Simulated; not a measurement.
# Relaxing chromium (simple cubic)

All numbers below come from an electronic-structure code, DFT, PBEsol, plane waves (420 eV) with PAW, scalar-relativistic. (PAW data from PBE, frozen cores regenerated.)

k-point mesh 13×13×13, Fermi-Dirac smearing 0.05 eV, starting moments 1.50 μB. Cell and atoms relax.

Starting structure:

```yaml
crystal:
  lattice:
    - [2.3484326893, 0.0, 0.0]
    - [0.0, 2.3484326893, 0.0]
    - [0.0, 0.0, 2.3484326893]
  atoms:
    - { symbol: Cr, position: [0.0, 0.0, 0.0], spin: 1.5 }
hamiltonian:
  xc: pbesol
  pseudopotentials:
    kind: paw
    paw:
      Cr: "pseudopotentials/Cr.paw"
basis:
  ecutwfc: 420
  fft_grid_basis: typed
kpoints:
  mp_grid: { grid: [13, 13, 13], shift: [0, 0, 0] }
magnetization:
  spin_polarized: true
scf:
  occupations: { method: fermi_dirac, width: 0.05 }
relax:
  max_steps: 60
  f_tol: 0.01
  cell: {}
output:
  write_density: true
  write_potential: true
  elf: true
  volumetric_format: npy
```

**Question.** The pressure at the start is -10.4 GPa. By how much does the volume change?

**Answer.** From 12.95 to 12.26 Å³ per atom, -5.4 %. The final cell has a = 2.306 Å.

**Question.** How much energy does the relaxation gain?

**Answer.** 23.6 meV per atom.

Path of the relaxation (the plane waves are chosen anew near the end, which can shift the energy a little):

```json
{"step": "0", "E − E(final) (meV/atom)": "23.55", "V (Å³/atom)": "12.952", "P (GPa)": "-10.35", "max force (eV/Å)": "0.000"}
{"step": "1", "E − E(final) (meV/atom)": "2.33", "V (Å³/atom)": "12.476", "P (GPa)": "-3.58", "max force (eV/Å)": "0.000"}
{"step": "2", "E − E(final) (meV/atom)": "-0.23", "V (Å³/atom)": "12.238", "P (GPa)": "0.34", "max force (eV/Å)": "0.000"}
{"step": "3", "E − E(final) (meV/atom)": "-0.24", "V (Å³/atom)": "12.259", "P (GPa)": "-0.01", "max force (eV/Å)": "0.000"}
{"step": "4", "E − E(final) (meV/atom)": "0.00", "V (Å³/atom)": "12.259", "P (GPa)": "-0.02", "max force (eV/Å)": "0.000"}
```

**Question.** Which magnetic state does it end in?

**Answer.** non-magnetic.

Timing: the PBEsol relaxation behind this took 4.9 s (wall time) on 2 threads of Arm Neoverse V2. The host was shared, so the time is rough. The program was a development build.
